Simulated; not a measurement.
Property card for BeZn$_{5}$Se$_{6}$

Method: DFT PBE, scalar-relativistic, plane waves, PAW.

Plane waves to 420 eV, a k mesh through Γ of 8×8×2 on the computed 12-atom cell and Gaussian smearing (0.02 eV); no spin polarisation.

The structure is relaxed at this level of theory with its symmetry kept, and needn't be the ground state of this composition.

Space group P-4m2 (No. 115), tetragonal, a = 3.977 Å, c = 17.026 Å. Be has 4 Se at 2.31 Å; Zn on a site of symmetry 2mm has 4 Se at 2.47–2.48 Å; Zn on a second site of symmetry 2mm has 4 Se at 2.47 Å; Zn on a site of symmetry -4m2 has 4 Se at 2.47 Å; around Se on its first site lie 4 Zn at 2.47 Å; Se on its second site has 4 Zn at 2.47 Å; 1 more site not described.

* Volume per atom: 22.45 Å³
* Formation energy from the elements' standard states (uncorrected): -0.709 eV/atom
* Kohn–Sham band gap: 1.45 eV, direct at Γ
* Orbital (Löwdin) character of the top 1 eV of the valence band: Se 4p 90 %
* Orbital (Löwdin) character of the lowest 1 eV of the conduction band: Zn 4s 53 %, Se 4p 20 %, Se 4s 20 %, unprojected 4 %
* Electron masses at the edge by direction of the standard setting (m_e; one valley, along these axes only; no spin-orbit coupling): x: 0.11; y: 0.11; z: 0.12
* Hole masses at the edge by direction of the standard setting (m_e; one valley, along these axes only; no spin-orbit coupling): x: 3.6, 0.10; y: 3.6, 0.10; z: 0.65, 0.65

The cell was found from a structure generator's guess, not taken from experiment. Kohn–Sham gaps at this level usually fall short of measured ones. Löwdin shares on free-atom orbitals overweight diffuse shells in the empty bands.

Wall-clock times with 12 atoms in the input, where recorded: PBE single point, 9.6 min; PBE cell relaxation, 10 min. They ran on one thread of Intel Xeon at 2.5 GHz (Skylake/Cascade Lake). Launch command: `dft run input.yaml --threads 1 --pin off --max-ram 2560MiB --backend cpu --events-out ev --progress --plain --runs-dir out`. Each time covers all that its run computed. The hosts were shared, and the program was a development build.
